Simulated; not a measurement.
# Sr2TeS (ordering on rocksalt) under strain

An ordered 4-atom cell of Sr2TeS on the rocksalt lattice (R-3m), relaxed with r2SCAN in a plane-wave code. Space group R-3m (No. 166), trigonal; conventional cell a = 4.493 Å, c = 22.203 Å, 32.35 Å³ an atom. Around S lie 6 Sr at 3.09 Å; around Te lie 6 Sr at 3.29 Å; around Sr lie 3 S at 3.09 Å and 3 Te at 3.29 Å.

The axes x, y and z are those of this cell:
```
CELL_PARAMETERS angstrom
2.24653 1.29703 7.40094
-2.24653 1.29703 7.40094
0.00000 -2.59407 7.40094
ATOMIC_POSITIONS crystal
S 0.00000 0.00000 0.00000
Te 0.50000 0.50000 0.50000
Sr 0.25778 0.25778 0.25778
Sr 0.74222 0.74222 0.74222
```

Unstrained: With PBE the valence top lies at Γ and the conduction bottom at F, 1.699 eV higher; the smallest vertical gap, at F, is 2.318 eV. The r2SCAN gap is indirect, 2.072 eV (Γ to F), below the direct gap of 2.700 eV at F. The HSE06 gap is indirect, 2.454 eV (Γ to F), below the direct gap of 3.131 eV at F. Meshes: PBE 6×6×6, r2SCAN 6×6×6, HSE06 4×4×4. Strains are changes of length per length, and xy shears are angles. After each strain the atoms were relaxed again with r2SCAN in this cell and within any symmetry left, so distortions that break it or need a larger cell weren't tested; points keep the names that they have in the unstrained zone. All values are calculated for a non-magnetic cell, which may be hypothetical.

Changes of the least gap in eV (an overlap counts as a negative gap):

| strain | volume change (%) | space group | PBE | r2SCAN | HSE06 | energy rise, r2SCAN (meV/atom) |
| --- | --- | --- | --- | --- | --- | --- |
| xy shear, engineering strain (angle) +3.72 % | 0.0 | P-1 | -0.093 | -0.099 | -0.099 | 3.7 |
| biaxial -2.0 % in x and y, z held | -4.0 | R-3m | -0.174 | -0.179 | – | 8.3 |

Xy shear, engineering strain (angle) +3.72 %. HSE06: the gap goes from 2.454 to 2.355 eV (-0.099 eV); with r2SCAN the top three valence levels at Γ, grouped 2+1 from the top over 492 meV, become 1+1+1 over 579 meV. Stress change with r2SCAN, compression positive: xx +0.05, yy +0.06, zz +0.04, xy -1.00, xz -0.31, yz +0.04 GPa.

Biaxial -2.0 % in x and y, z held. r2SCAN: the gap goes from 2.072 to 1.893 eV (-0.179 eV); with r2SCAN the top three valence levels at Γ, grouped 2+1 from the top over 492 meV, become 2+1 over 643 meV. Stress change with r2SCAN, compression positive: xx +2.14, yy +2.14, zz +1.26 GPa.

No spin-orbit coupling is included; it can move band edges with weight on the heavy atoms by tenths of an eV.

The splittings at Γ are without spin-orbit coupling, which is tenths of an eV in such compounds, regroups them and changes the shifts of the gap.

Wall times with 4 atoms in the input: PBE single point (2 runs), 2.1 to 7.3 s each on 4 threads; PBE band structure, 6 s on 2 threads; r2SCAN single point (3 runs), 4.5 to 13 s each on 2 to 4 threads; PBE relaxation, 15 s on 2 threads; r2SCAN relaxation, 28 s on 2 threads; HSE06 single point (2 runs), 97 s to 2.1 min each on 2 to 4 threads. They ran on Arm Neoverse V2. Launch command of the longest: `dft run input.yaml --threads 2 --pin off --max-ram 2211MiB --backend cpu --events-out ev --progress --plain --runs-dir out`. This isn't a like-for-like benchmark. The hosts were shared, and the program was a development build.
